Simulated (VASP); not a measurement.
A run of VASP 6.6.1 is set up as follows.

The input INCAR:

```
SYSTEM = TiCl2F
PREC = Normal
ENCUT = 520
EDIFF = 1E-4
ISMEAR = 0
SIGMA = 0.15
LREAL = .False.
LASPH = .True.
NELM = 60
ALGO = Fast
ISIF = 3
LWAVE = .False.
LCHARG = .False.
GGA = PE
IBRION = 2
NSW = 24
EDIFFG = -0.08
```

Contents of KPOINTS:

```
Automatic mesh
0
Gamma
  3 3 3
  0 0 0
```

Contents of POSCAR:

```
TiCl2F
1.0
    2.9500000000     -4.9000000000      0.0000000000
    2.9500000000      4.9000000000      0.0000000000
   -1.7922985700      0.0000000000      5.5161277900
Ti Cl F
2 4 2
Direct
    0.1670000000      0.8330000000      0.0000000000
    0.8330000000      0.1670000000      0.0000000000
    0.5750000000      0.9250000000      0.2250000000
    0.4250000000      0.0750000000      0.7750000000
    0.9250000000      0.5750000000      0.2250000000
    0.0750000000      0.4250000000      0.7750000000
    0.7800000000      0.7800000000      0.8000000000
    0.2200000000      0.2200000000      0.2000000000
```

Potentials or basis: VASP PAW PBE potentials, release 64 (Ti_sv, Cl, F).

The run is started by

```bash
$ cat potpaw_PBE.64/Ti_sv/POTCAR potpaw_PBE.64/Cl/POTCAR potpaw_PBE.64/F/POTCAR > POTCAR
$ mpirun -np 1 vasp_std > vasp.out
```

Question: Predict the band gap on the k mesh.

Answer: None (metal or under the smearing width).

Question: Estimate the relaxed volume.

Answer: 21.69 Å³/atom.

Step by step:
```tsv
step	energy change (eV)	largest force (eV/Å)	pressure (GPa)	volume (Å³)
1	0.0000	2.6569	7.06	159.47
2	-0.9914	1.3195	-5.46	180.24
3	-1.1961	1.5313	-2.99	173.35
4	-1.4195	0.9829	0.59	166.71
5	-1.4208	0.8682	0.33	167.11
6	-1.5413	0.6822	0.75	166.46
7	-1.6062	0.3644	1.57	165.42
8	-1.6641	0.2540	0.06	168.78
9	-1.6650	0.2448	-0.31	169.36
10	-1.6912	0.1612	0.29	169.09
11	-1.6928	0.2062	0.56	168.97
12	-1.7106	0.1161	0.26	170.41
13	-1.7180	0.1651	-0.04	171.95
14	-1.7302	0.1559	0.09	172.38
15	-1.7310	0.1613	0.21	172.53
16	-1.7358	0.0726	0.11	173.49
```

Caveat: the k mesh is coarse (spacing up to 0.43 Å⁻¹), so the values aren't converged; this functional lacks dispersion, which binds the layers, so the pressure and a relaxed spacing across them are unreliable; semilocal functionals often make such compounds metallic where correlation or magnetic order opens a gap, which also shifts bond lengths; the relaxation stopped at a loose force limit of 0.08 eV/Å, so its end isn't a converged minimum.

Run time: the PBE cell relaxation behind this (8 atoms in its input) took 5.6 min (wall time) on one MPI rank of Intel Xeon Platinum 8488C (Sapphire Rapids). The host was shared with other jobs.
